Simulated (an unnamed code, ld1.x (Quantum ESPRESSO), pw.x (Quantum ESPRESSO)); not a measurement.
From atom to crystal: RRKJ potential for rhodium

| Item | Value |
| --- | --- |
| Element | Rh (Z = 45) |
| Generator | ld1.x (Quantum ESPRESSO) 7.5 |
| Type | norm-conserving RRKJ (Kleinman–Bylander form) |
| Functional | PBE |
| Relativity | scalar-relativistic |
| Frozen core | [Kr] |
| Valence charge | 9 |
| Reference configuration | 4d8 5s1 5p0 |
| Partial waves | 5s (bound): rc 2.40 bohr; 5p (bound, empty): rc 3.05 bohr; 4d (bound): rc 1.70 bohr |
| Local potential | the d channel |
| Core correction | none |
| rho0 | 0.005 |

Crystal test: fcc Rh in pw.x 7.5, no spin, 15³ k-points, Fermi–Dirac smearing 0.01 Ry, cutoffs 85/340 Ry. The reference is all-electron LAPW (unnamed code) with the same functional, mesh and smearing; V0 and B0 come from Birch–Murnaghan fits to the pressures at five volumes. Errors are pseudo minus all-electron; Δ is the rms difference of the E(V) curves that follow from these fits, minima aligned, over ±6 % about the mean V0. Mesh and smearing are coarse, so the numbers serve the comparison and aren't converged zero-temperature values; the lattice is a test structure that the element need not adopt.

| V (Å³/atom) | P all-electron (GPa) | P pseudo (GPa) |
| --- | --- | --- |
| 13.416 | 13.98 | 109.66 |
| 13.769 | 6.11 | 98.02 |
| 14.122 | -0.63 | 87.55 |
| 14.475 | -6.40 | 78.04 |
| 14.828 | -11.32 | 69.44 |

All-electron: a0 = 3.834 Å (V0 = 14.09 Å³/atom), B0 = 252.3 GPa.

Pseudopotential: mean pressure error (GPa): +88.19. The pressure does not cross zero within the volumes sampled, so no fit is given. The largest radius (3.05 bohr) exceeds half the bond length (2.56 bohr), so the spheres overlap, which is one possible source of error among others. This is a poor potential for the solid. Note: ghost states, extra bound levels that the all-electron valence spectrum of the same l lacks: s at -93.0 eV, p at -37.0 eV. A true bound ghost makes a file unfit for plane-wave use. Atomic configuration tests: 1 of 7 tests not solved or not reliable.

At the middle volume, how do free energy and pressure move when the wave cutoff is lowered (ecutrho kept at four times it)?

```csv
cutoff (Ry),shift of F (meV/atom),shift of P (GPa)
38,+993.5,-54.72
51,+195.6,-1.49
68,+84.8,-1.59
```

The run at the middle volume (120 k-points, 38 iterations) took about 62 s on one core of a shared host (Neoverse-V1, 32 threads, 247 GiB, load 10).
